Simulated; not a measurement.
The calculation used DFT PBE, scalar-relativistic, plane waves, PAW. Settings: cutoff 420 eV, Γ-centred meshes spaced at most about 0.3 Å⁻¹, and about 0.25 Å⁻¹ or finer for metals (2π included), Gaussian smearing. No spin polarisation.

Temperature and zero-point effects are left out.

Question: Which of these relaxed structures of Sn3Se2 is the lowest in energy?
A.

Space group Cm (No. 8). a = 31.514 Å, b = 4.262 Å, c = 4.273 Å, α = 90.00°, β = 96.76°, γ = 90.00°
| atom | site | symmetry | x | y | z |
| --- | --- | --- | --- | --- | --- |
| Sn | 2a | m | 0.5014 | 0.5000 | 0.5938 |
| Sn | 2a | m | 0.8034 | 0.0000 | 0.4075 |
| Sn | 2a | m | 0.9041 | 0.5000 | 0.0043 |
| Sn | 2a | m | 0.5988 | 0.0000 | 0.2107 |
| Sn | 2a | m | 0.6967 | 0.0000 | 0.3153 |
| Sn | 2a | m | 0.7132 | 0.5000 | 0.8304 |
| Se | 2a | m | 0.8959 | 0.0000 | 0.4856 |
| Se | 2a | m | 0.5921 | 0.5000 | 0.6686 |
| Se | 2a | m | 0.9956 | 0.5000 | 0.0807 |
| Se | 2a | m | 0.8019 | 0.5000 | 0.9032 |

B.

Space group R-3c:H (No. 167). a = 6.165 Å, b = 6.165 Å, c = 26.034 Å, α = 90.00°, β = 90.00°, γ = 120.00°
```tsv
atom	site	symmetry	x	y	z
Sn	18e	.2	0.6989	0.6667	0.4167
Se	12c	3.	0.3333	0.6667	0.4871
```

C.

Space group P-3m1 (No. 164). a = 4.001 Å, b = 4.001 Å, c = 9.986 Å, α = 90.00°, β = 90.00°, γ = 120.00°
```json
{"atom": "Sn", "site": "1a", "symmetry": "-3m.", "x": "0.0000", "y": "0.0000", "z": "0.0000"}
{"atom": "Sn", "site": "2d", "symmetry": "3m.", "x": "0.6667", "y": "0.3333", "z": "0.3803"}
{"atom": "Se", "site": "2d", "symmetry": "3m.", "x": "0.3333", "y": "0.6667", "z": "0.1938"}
```

D.

Space group P4/mbm (No. 127). a = 8.238 Å, b = 8.238 Å, c = 4.101 Å, α = 90.00°, β = 90.00°, γ = 90.00°
```tsv
atom	site	symmetry	x	y	z
Sn	4h	m.2m	0.3315	0.1685	0.5000
Sn	2a	4/m..	0.0000	0.0000	0.0000
Se	4g	m.2m	0.1611	0.3389	0.0000
```

Answer: A. The next of these, C, lies 97 meV/atom higher. Counting Se atoms around Sn (those within 1.25 times the shortest such distance or 1.15 times the sum of covalent radii, 1.27 where that leaves under three; a plus sign parts nearer from farther groups; the shortest distance is added where it exceeds 1.18 times the sum of covalent radii; a slash parts the counts of unlike sites): A has Sn 1/5/6/8 from 4.3 Å; C has Sn 3/6; D has Sn 4 from 3.1 Å/2+4; B has Sn 2+2. Origin: A, invented, then shaken at random and relaxed again; B, C and D, invented.

The k mesh leaves some 4 meV/atom of noise in the energy of each metallic cell. Cells relaxed within their symmetry can be saddle points. Some types were kept out of the candidates beforehand, so the set may lack a known form.
